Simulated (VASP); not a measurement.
Runs of VASP 6.6.1 on MnBr2. The structure is cubic, space group Fm-3m (No. 225). The conventional cell has a = 6.687 Å, b = 6.687 Å, c = 6.687 Å, α = 90.00°, β = 90.00°, γ = 90.00°. Around Mn (site symmetry m-3m) lie 8 Br at 2.90 Å. Br (site symmetry -43m) has 4 Mn at 2.90 Å as nearest neighbours. The cell comes from a database or a generator and needn't be the stable form of this composition.

| level | spin | U | gap on the mesh (eV) | pressure (GPa) | moment (μB) |
| --- | --- | --- | --- | --- | --- |
| PBEsol+U | off | Mn d U = 4 eV | none | -7.6 | - |
| r2SCAN+U | collinear, ferromagnetic start | Mn d U = 5 eV | 2.17 | (b) | 5.00 |
| PBEsol+U | off | Mn d U = 5 eV | none | -7.0 | - |
| r2SCAN+U | collinear, ferromagnetic start | Mn d U = 2 eV | 2.20 | 2.6 | 5.00 |
| PBEsol+U | collinear, random start | Mn d U = 5 eV | 1.43 | (c) | 5.00 |
| r2SCAN+U | collinear, random start | Mn d U = 2 eV | 2.20 | 2.6 | 5.00 |
| r2SCAN+U | collinear, zero start | Mn d U = 2 eV | none | -5.9 | 0.00 |
| PBEsol+U | collinear, zero start | Mn d U = 5 eV | none | -7.0 | 0.00 |
| PBEsol+U | collinear, random start | Mn d U = 4 eV | 1.45 | (a) | 5.00 |

Alike in all rows: task single point; potentials or basis VASP PAW PBE potentials, release 64 (Mn_pv, Br); cell as given; k mesh 5 × 5 × 5; cutoff (eV) 520; smearing gaussian 0.05 eV.

**Question.** Fill in the values left out.

**Answer.** (a) 0.9; (b) 3.4; (c) 1.2.

Caveats: the PAW data sets were made with another functional, which shifts forces and pressure a little; an odd mesh through Γ misses points on the zone boundary, where band edges often lie (some runs); an odd number of electrons without spin polarisation forces a metal (some runs); a magnetic or distorted state may lie lower (some runs); U without spin polarisation on a metal has little footing (some runs).

A k mesh can miss the band edges, and the runs leave out spin-orbit coupling on Br.

A gap of «none» marks a metal or a gap under the smearing width.

Not every run made on this cell is shown here.

Wall-clock times with 3 atoms in the input: PBEsol+U single point (5 runs), 9.3 to 28 s each on one MPI rank of Intel Xeon 6975P-C (Granite Rapids); r2SCAN+U single point (4 runs), 4.5 to 6.9 min each on one MPI rank of Intel Xeon Platinum 8175M (Skylake/Cascade Lake). Launch command: `mpirun -np 1 vasp_std > vasp.out`. Each time covers all that its run computed. The hosts were shared with other jobs.
